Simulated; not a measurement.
# BaZnPF: reading a single point

```
Ba Zn P F
1.0
     4.12828    0.06970   -0.11559
     0.06970    4.16710    0.02872
    -0.26303    0.06534    9.55403
Ba Zn P F
2 2 2 2
Direct
  0.23902 0.24826 0.34383
  0.78040 0.69214 0.67410
  0.21734 0.75649 0.00101
  0.75483 0.27263 0.99530
  0.77608 0.76211 0.15441
  0.22671 0.22914 0.84456
  0.30836 0.75119 0.49711
  0.74728 0.22969 0.52188
```

The numbers come from plane-wave PAW DFT: BLYP, with U_eff = 7.14 eV on P p (all-electron-ortho-atomic projectors), no spin polarisation, 420 eV, 5×4×2 (shifted by 0.5, 0.5, 0 steps) k points, fermi-dirac occupations (width 0.0516 eV). Nothing was relaxed.

**Electronic structure.** The gap on the k mesh is 3.22 eV; the mesh may miss the band edges, so the true gap of this level can be smaller.
**Band edges.** Within 0.7 eV of the edges, the states project mainly on P p (86 %) below the gap and on Zn s (59 %) and P p (15 %) above it.
**Stress.** The pressure is 3.4 GPa (compression positive), so with the atoms held at these fractions the cell would first expand; the forces are large, so a full relaxation may end otherwise. The principal stresses 0.6, 3.0, 6.7 GPa differ, so its shape would change too.
**Contacts.** Ba–F at 2.43 Å: least valence density 0.34 e/Å³ and ELF 0.13 there, a closed-shell (ionic or weak) contact. F–F at 2.74 Å: least valence density 0.08 e/Å³ and ELF 0.02 there, a closed-shell (ionic or weak) contact. Zn–Zn at 2.82 Å: least valence density 0.17 e/Å³ and ELF 0.19 there. Zn–P at 2.40 Å is left out, since its least density falls inside a PAW sphere. These are pseudo-fields; inside the PAW spheres they differ from the all-electron ones.
**Forces.** The largest is on P6: 1.85 eV/Å, components (0.72, -0.07, 1.71). It makes 56° with the line to a nearest neighbour, Zn3 at 2.46 Å.

Origin: a strained cell with displaced atoms, so it need not be a known compound. Caveats: an odd or shifted mesh can miss the band edges, so this level's true gap may be smaller; a Hubbard term without moments, so a magnetic state may lie lower; atoms or cell far from equilibrium; forces of this functional can be a tenth off on these datasets.

The run behind this (8 atoms in its input) took 25 s (wall time) on 2 threads of Arm Neoverse N1. The command was `dft run input.yaml --threads 2 --pin off --max-ram 2560MiB --backend cpu --events-out ev --progress --plain --runs-dir out`. The host was shared, so the time is rough. The program was a development build.
